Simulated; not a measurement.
Structure: AlGa₃P₄ as one 8-atom ordering (I4/mmm) on the rocksalt lattice, at its r2SCAN minimum. Space group I4/mmm (No. 139), tetragonal; conventional cell a = 5.088 Å, c = 10.299 Å, 16.66 Å³ an atom. Al has 6 P at 2.53–2.54 Å; P has 1 Al at 2.53 Å and 5 Ga at 2.54–2.62 Å; Ga has 6 P at 2.54–2.57 Å; P has 2 Al at 2.54 Å and 4 Ga at 2.54–2.57 Å; Ga has 6 P at 2.54–2.62 Å.

```cif
data_structure
_symmetry_space_group_name_H-M 'I4/mmm'
_symmetry_Int_Tables_number 139
_cell_length_a 5.0877
_cell_length_b 5.0877
_cell_length_c 10.2985
_cell_angle_alpha 90.000
_cell_angle_beta 90.000
_cell_angle_gamma 90.000
_cell_volume 266.57
loop_
_atom_site_label
_atom_site_type_symbol
_atom_site_symmetry_multiplicity
_atom_site_Wyckoff_symbol
_atom_site_fract_x
_atom_site_fract_y
_atom_site_fract_z
_atom_site_occupancy
Al1 Al 2 a 0.00000 0.00000 0.00000 1
P1 P 4 e 0.50000 0.50000 0.25468 1
Ga1 Ga 4 d 0.50000 0.00000 0.25000 1
P2 P 4 c 0.50000 0.00000 0.00000 1
Ga2 Ga 2 b 0.50000 0.50000 0.00000 1
```

The questions ask for values computed with an electronic-structure code on this geometry. Note: simulated data, non-magnetic, for a generated structure that need not be the stable one.

(1) Is there a gap with r2SCAN, and of what kind?

(2) What does PBE give for the gap (8×8×8 mesh)?

(3) Estimate the gap with PBE+SOC on 8×8×8.

(4) What do these levels agree on?

## Answers

(1) r2SCAN gives no gap: the lowest nominally empty band dips 2.15 eV below the top of the last filled one (its bottom at M–S (0.10 of the way from M), the top at Γ–X (0.70 of the way from Γ)), so the cell is a metal or semimetal at this level.

(2) PBE gives no gap: the lowest nominally empty band dips 2.04 eV below the top of the last filled one (its bottom at M–S (0.10 of the way from M), the top at Γ–X (0.70 of the way from Γ)), so the cell is a metal or semimetal at this level.

(3) With PBE+SOC the bands overlap by 2.05 eV (counted from 1, band 62 peaks at Γ–X (0.70 of the way from Γ) and band 63 bottoms out at M): no gap. Spin-orbit coupling itself accounts for -0.005 eV.

(4) No level opens a gap, but no hybrid is among them, and semilocal functionals can close a real gap.

Only the levels marked +SOC include spin-orbit coupling.

Where an edge lies off the special points, it is a point of the mesh or the k point where a search put PBE's edge or least direct gap, reused for the other functionals, whose own edges may lie a little apart.

Cost: 5 timed runs behind this (inputs of 8 atoms) needed 11 to 53 s of wall time each (median 15 s), on 2 threads of AMD EPYC 7R13 (Zen 3), plus one NVIDIA H100 GPU for one of the runs. For example: PBE band structure, 11 s on 2 threads; r2SCAN single point, 15 s on 2 threads; r2SCAN relaxation, 29 s on 2 threads; PBE relaxation, 53 s on 2 threads. Launch command of the longest: `dft run input.yaml --threads 2 --pin off --max-ram 20275MiB --backend cpu --events-out ev --progress --plain --runs-dir out`. This isn't a like-for-like benchmark. The hosts were shared, so the times are rough. The program was a development build.
